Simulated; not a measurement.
Computed with DFT PBE, scalar-relativistic, plane waves, PAW. Settings: cutoff 420 eV, Γ-centred meshes spaced at most about 0.3 Å⁻¹, and about 0.25 Å⁻¹ or finer for metals (2π included), Gaussian smearing. No spin polarisation.

Each guess is relaxed in cell and atoms at zero pressure, on a coarse mesh first where it starts far from rest and then on a converged one. The steps can't lower the symmetry of the start, but it can rise. Energies are static (0 K, no zero-point motion).

Two unrelaxed guesses for Sr2SnO3:

A.

```xyz
6
Lattice="5.7579 0.0000 0.0000 -2.8789 4.9864 0.0000 0.0000 0.0000 3.8989" Properties=species:S:1:pos:R:3 pbc="T T T"
Sr    0.0000    3.3243    0.0000
Sr    2.8790    1.6621    0.0000
Sn    0.0000    0.0000    0.0000
O     2.8789    0.0000    1.9495
O    -1.4395    2.4932    1.9495
O     1.4395    2.4932    1.9495
```

B.

```xyz
6
Lattice="2.5342 -3.2287 0.0000 2.5342 3.2287 0.0000 0.0000 0.0000 8.3168" Properties=species:S:1:pos:R:3 pbc="T T T"
Sr    2.5342    0.0000    5.4831
Sr    2.5342    0.0000    2.8337
Sn    0.0000    0.0000    0.0000
O     1.2671    1.6144    0.0000
O     1.2671   -1.6144    0.0000
O     2.5342    0.0000    0.0000
```

**Question.** Do they relax into the same structure? If not, which is lower?

**Answer.** No. A ends lower, by 0.74 eV/atom. A: P6/mmm at 18.7 Å³/atom → P6/mmm at 19.9 Å³/atom; B: Cmmm at 22.7 Å³/atom → P4/mmm at 29.3 Å³/atom. Counting O atoms around Sn and Sr (those within 1.25 times the shortest such distance or 1.15 times the sum of covalent radii; the shortest distance is added where it is long for a bond), the end of A has Sr 6, Sn 12 from 3.6 Å and the end of B has Sr 1, Sn 4. End of A. Conventional cell: a = 6.482 Å, c = 3.277 Å. Sr is surrounded by 6 O at 2.49 Å, 2 Sr at 3.28 Å, 3 Sn at 3.74 Å and 3 Sr at 3.74 Å; Sn has 2 Sn at 3.28 Å, 12 O at 3.63 Å and 6 Sr at 3.74 Å; O has 4 Sr at 2.49 Å, 6 O at 3.24–3.28 Å and 4 Sn at 3.63 Å. End of B. Conventional cell: a = 4.576 Å, c = 8.389 Å. Sr is surrounded by 1 O at 2.10 Å; Sn has 4 O at 2.29 Å; O on a site of symmetry mmm is surrounded by 2 O at 2.29 Å and 2 Sn at 2.29 Å; 1 more site not described.

Ends held by symmetry can be saddle points.
